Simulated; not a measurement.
# LaNi2Si2 (ThCr2Si2-type structure)

Computed with an electronic-structure code (plane waves, PAW, 500 eV cutoff): r²SCAN, scalar-relativistic, collinear spin, 10×10×10 k-mesh, Gaussian smearing of 0.05 eV. The datasets are the program's generated set soft_2.

```
CELL_PARAMETERS angstrom
-2.04964 2.04964 4.84293
2.04964 -2.04964 4.84293
2.04964 2.04964 -4.84293
ATOMIC_POSITIONS crystal
La 0.00000 0.00000 0.00000
Ni 0.75000 0.25000 0.50000
Ni 0.25000 0.75000 0.50000
Si 0.36471 0.36471 0.00000
Si 0.63529 0.63529 0.00000
```

The Crystallography Open Database holds a cell of this formula and space group, from which this one stands far in volume, proportions or bonds. The database's entry of this formula in the relaxed cell's space group, I4/mmm, has axes of 4.103 × 4.103 × 9.698 Å and 16.33 Å³/atom (1966), the relaxed one 4.099 × 4.099 × 9.686 Å and 16.28.

Magnetic state: non-magnetic, site spin moments none.

Cell and atoms are those of this level's equilibrium.

The cell has space group I4/mmm (read at 0.01 Å). In it the stress is 0.03, 0.03, 0.01, 0.00, 0.00, 0.00 GPa and the largest force component 0.009 eV/Å. Each change below starts from this cell, without further relaxation. Stress is in GPa, positive in compression, in the order xx, yy, zz, yz, xz, xy; energies are counted from the cell above and are free energies with the smearing's entropy, which match forces and stress in a metal.

Task: One atom was moved along a Cartesian axis, and these forces appeared. Which atom, and about how far?
| atom | Fx (eV/Å) | Fy | Fz |
| --- | --- | --- | --- |
| La1 | 0.000 | 0.000 | 0.250 |
| Ni2 | 0.000 | 0.000 | -0.042 |
| Ni3 | 0.000 | 0.000 | -0.850 |
| Si4 | 0.000 | 0.000 | 0.358 |
| Si5 | 0.000 | 0.000 | 0.284 |

Result: Atom 3 (Ni) is moved by 0.12 Å along z; the energy changes by 51.1 meV per cell.

Task: What stress follows from an engineering strain of 1 % in xx, atoms carried along?

Result: -2.32, -0.64, -0.95, 0.00, 0.00, 0.00 GPa; the energy changes by 5.9 meV per cell.
| atom | Fx (eV/Å) | Fy | Fz |
| --- | --- | --- | --- |
| La1 | 0.000 | 0.000 | 0.000 |
| Ni2 | 0.000 | 0.000 | -0.032 |
| Ni3 | 0.000 | 0.000 | 0.032 |
| Si4 | 0.000 | 0.000 | -0.031 |
| Si5 | 0.000 | 0.000 | 0.031 |
The change of the stress over the strain gives a clamped-atom stiffness of about 235 GPa for this component, a secant value that lies under the elastic constant in tension and over it in compression, by several per cent for each per cent of strain.
In a harmonic crystal the energy would rise by V(½Cε² − σ₀ε), with σ₀ the stress of the unstrained cell, = 5.8 meV, which matches.

Scalar-relativistic only: spin–orbit splittings of the heavy atoms' levels are missing.

The responses point to a stiff Ni–Si framework. When Ni moves along z, the two Si atoms take up most of the reaction, and the larger force, 0.358 against 0.284 eV/Å, falls on the Si whose bonds to the moved Ni are shortened, as expected for anharmonic bonds that stiffen on compression. La also takes a clear share, so it is no inert spacer between the layers. The small force on the other Ni doesn't imply weak Ni–Ni bonding, because motion normal to the square Ni net hardly changes those distances to first order.

Under strain along x, the stress changes more along z than along y. Each Ni–Si bond lies in an xz or yz plane, so it couples x or y to z but not x to y directly, which probably explains the order. The strain also makes the Ni–Si bonds unequal and drives Ni and Si along z, while inversion symmetry keeps La force-free. Letting these internal shifts relax would lower the stiffness.

Timing: 3 timed runs behind this (inputs of 5 atoms) took 78 to 83 s of wall time each, on 4 threads of Arm Neoverse V2. Launch command: `dft run input.yaml --threads 4 --pin off --max-ram 8192MiB --backend cpu --events-out ev --progress --plain --runs-dir out`. The hosts were shared, so the times are rough. The program was a development build.
